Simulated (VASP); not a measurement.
Runs of VASP 6.6.1 on AlAs. Symmetry: Imm2, No. 44, orthorhombic system. Conventional cell: a = 4.013 Å, b = 4.152 Å, c = 5.676 Å, α = 90.00°, β = 90.00°, γ = 90.00°. Al (site symmetry mm2) is surrounded by 4 As at 2.46 to 2.51 Å. As (site symmetry mm2) has 4 Al at 2.46 to 2.51 Å as nearest neighbours. The cell was built by a generator and isn't the measured one.

```tsv
task	level	spin	cell	k mesh	cutoff (eV)	grid for exact exchange (PRECFOCK)	screening parameter	exchange at q = 0	gap on the mesh (eV)	pressure (GPa)	largest force (eV/Å)
electrostatic potential	PBE	off	Imm2, 23.64 Å³/atom	8 × 6 × 8	520	-	-	-	1.37	-0.2	(a)
relaxation of cell and atoms	PBE	off	relaxed	8 × 6 × 8	600	-	-	-	(b)	0.0	-
band structure	PBE	off	Imm2, 23.64 Å³/atom	8 × 6 × 8	520	-	-	-	1.37	-	-
band structure	HSE06	off	Imm2, 23.64 Å³/atom	5 × 4 × 5	520	Normal	0.2 1/A	-	2.03	-2.3	0.22
band structure	PBE0	off	Imm2, 23.64 Å³/atom	5 × 3 × 5	520	Normal	-	truncated	2.66	-2.5	0.22
```

Alike in all rows: potentials or basis VASP PAW PBE potentials, release 64 (Al, As); smearing gaussian 0.02 eV.

Problem. Fill in the values left out.

Solution. (a) 0.24; (b) 1.41.

Caveats: the PAW data sets were made with another functional, which shifts forces and pressure a little (some runs); the run breaks the cell's symmetry a little (some runs).

A k mesh can miss the band edges, and the runs leave out spin-orbit coupling on As.

Time and hardware: 5 timed runs behind this (inputs of 4 atoms) took 18 s to 11 min of wall time each (median 38 s), on 4 MPI ranks of Intel Xeon 6975P-C (Granite Rapids). For example: PBE band structure, 23 s; PBE cell relaxation, 38 s; PBE0 band structure, 7.2 min; HSE06 band structure, 11 min. Launch command: `mpirun -np 4 vasp_std > vasp.out`. This isn't a like-for-like benchmark. The hosts were shared with other jobs, which can slow a run.
